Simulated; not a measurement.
A set of 12 reactions (group exchange), with CCSD(T)/CBS values in kJ/mol:

```
                                                                        reaction      ΔE
           `[SiH3]O[AsH2]` + `F[SiH2][GeH3]` → `F[SiH2][GeH2][SiH3]` + `O[AsH2]`    68.1
`C=[CH][Al]([CH3])[SiH3]` + `N[SiH](N)O` → `C=C[Si](N)(N)O` + `[CH3][AlH][SiH3]`     5.8
              `CC(C)[O][Ge][F]` + `CC(C)(C)O` → `[OH][Ge][F]` + `CC(C)OC(C)(C)C`    -1.5
                                         `BCCBr` + GeH₄ → `[GeH3][CH2]CBr` + BH₃    21.7
             `C=[CH][GaH][Cl]` + `Cl[CH2][GeH3]` → `C=[CH][GaH][GeH3]` + `ClCCl`   146.9
`[CH3][SnH]([OH])[F]` + `O[SiH](F)[SiH3]` → `C[SiH2][SiH](O)F` + `[OH][SnH2][F]`     3.6
            `C[NH][Al]([F])[F]` + `[SiH3]OCS` → `[F][Al]([F])[O][SiH3]` + `CNCS`   -89.6
         `[CH3][Al]([OH])[C](=N)Cl` + CH₃SH → `[CH3][Al]([OH])[SH]` + `CC(=N)Cl`  -141.9
                       `C[SiH](Cl)[SiH2]O` + `CCl` → `C[SiH](Cl)CCl` + `O[SiH3]`    -8.6
                               `[BH2][AlH][O]C` + CH₃OH → `[BH2][AlH2]` + `COCO`   166.9
                     `[CH3][Mg][NH2]` + `CCOCC#N` → `C[CH2][Mg][NH2]` + `COCC#N`    33.7
                  `OC(=S)[SeH]` + `[F][GaH][SH]` → `[F][Ga]([SH])[SeH]` + `OC=S`  -108.6
```

Program: an electronic-structure code. Geometries: PBE0-D4/def2-TZVP. ΔE: electronic, gas phase. CCSD(T)/CBS is the MP2 limit (def2-TZVPP, def2-QZVPP) plus CCSD(T) − MP2 in def2-TZVPP, frozen cores. This one scheme is used for every species. DFT in def2-TZVPP. B3LYP here is the variant with VWN-RPA as its local correlation; programs differ in this. Elements past krypton have def2 core potentials. For As, Br, Ga, Ge, Mg, Se, Sn outer-core shells are correlated without core-valence functions, which leaves a few kJ/mol of doubt a bond. Scalar relativity is left out up to krypton. One conformer a species, not always the lowest.

Problem. Give the mean, mean absolute and largest difference (level minus CCSD(T)/CBS, kJ/mol) for: PBE-D4, B3LYP-D4, ωB97M-V, B2PLYP, PBE0, HF/def2-TZVPP, SCS-MP2/def2-TZVPP, CCSD/def2-TZVPP, CCSD(T)/def2-TZVPP, HF/def2-QZVPP, MP2/def2-QZVPP, SCS-MP2/def2-QZVPP, HF/CBS(def2), CCSD/CBS(def2). (An estimate is asked.)

Solution. The calculation gave: 
```json
{"level": "PBE-D4", "mean": "-0.1", "mean absolute": "10.2", "largest": "-20.1"}
{"level": "B3LYP-D4", "mean": "1.5", "mean absolute": "4.4", "largest": "7.5"}
{"level": "ωB97M-V", "mean": "0.1", "mean absolute": "3.8", "largest": "-7.6"}
{"level": "B2PLYP", "mean": "1.7", "mean absolute": "2.6", "largest": "5.9"}
{"level": "PBE0", "mean": "-0.6", "mean absolute": "6.8", "largest": "-12.9"}
{"level": "HF/def2-TZVPP", "mean": "1.1", "mean absolute": "8.6", "largest": "26.7"}
{"level": "SCS-MP2/def2-TZVPP", "mean": "0.6", "mean absolute": "3.5", "largest": "11.5"}
{"level": "CCSD/def2-TZVPP", "mean": "-0.5", "mean absolute": "2.0", "largest": "4.8"}
{"level": "CCSD(T)/def2-TZVPP", "mean": "-0.4", "mean absolute": "1.3", "largest": "-4.1"}
{"level": "HF/def2-QZVPP", "mean": "1.6", "mean absolute": "8.7", "largest": "29.4"}
{"level": "MP2/def2-QZVPP", "mean": "0.3", "mean absolute": "4.0", "largest": "-7.1"}
{"level": "SCS-MP2/def2-QZVPP", "mean": "1.1", "mean absolute": "3.7", "largest": "11.5"}
{"level": "HF/CBS(def2)", "mean": "1.7", "mean absolute": "8.7", "largest": "29.8"}
{"level": "CCSD/CBS(def2)", "mean": "-0.1", "mean absolute": "1.4", "largest": "-3.6"}
```

The largest T1 diagnostic in the set is 0.018, for `OC=S` (customary mark 0.02).

CCSD(T)/CBS is a level of theory with its own doubt, and the functionals carry their triple-zeta basis error, so these figures describe this set and don't rank the functionals.

Wall-clock times of runs on species here (4 to 24 atoms): PBE-D4/def2-TZVPP single point (48 runs), 0.4 to 8 s each on 2 to 4 threads, plus one NVIDIA H100 GPU for 4 of the runs; B3LYP-D4/def2-TZVPP single point (48 runs), 0.5 to 11 s each on 2 to 4 threads, plus one NVIDIA H100 GPU for 4 of the runs; wB97M-V/def2-TZVPP single point (48 runs), 1.1 to 23 s each on 2 to 4 threads, plus one NVIDIA H100 GPU for 4 of the runs; MP2/def2-QZVPP single point (34 runs), 3.6 to 50 s each on 2 to 4 threads, plus one NVIDIA H100 GPU for 5 of the runs; CCSD(T)/def2-QZVPP single point (14 runs), 4.6 s to 3.7 min each on 2 to 4 threads, plus one NVIDIA H100 GPU for 6 of the runs; PBE0-D4/def2-TZVP vibrational analysis (36 runs), 3.5 s to 5.5 min each on 2 to 4 threads, plus one NVIDIA H100 GPU for one of the runs. They ran on various AMD EPYC, Arm Neoverse and Intel Xeon processors (where recorded). Some hosts and some GPUs were shared, and the program was a development build.
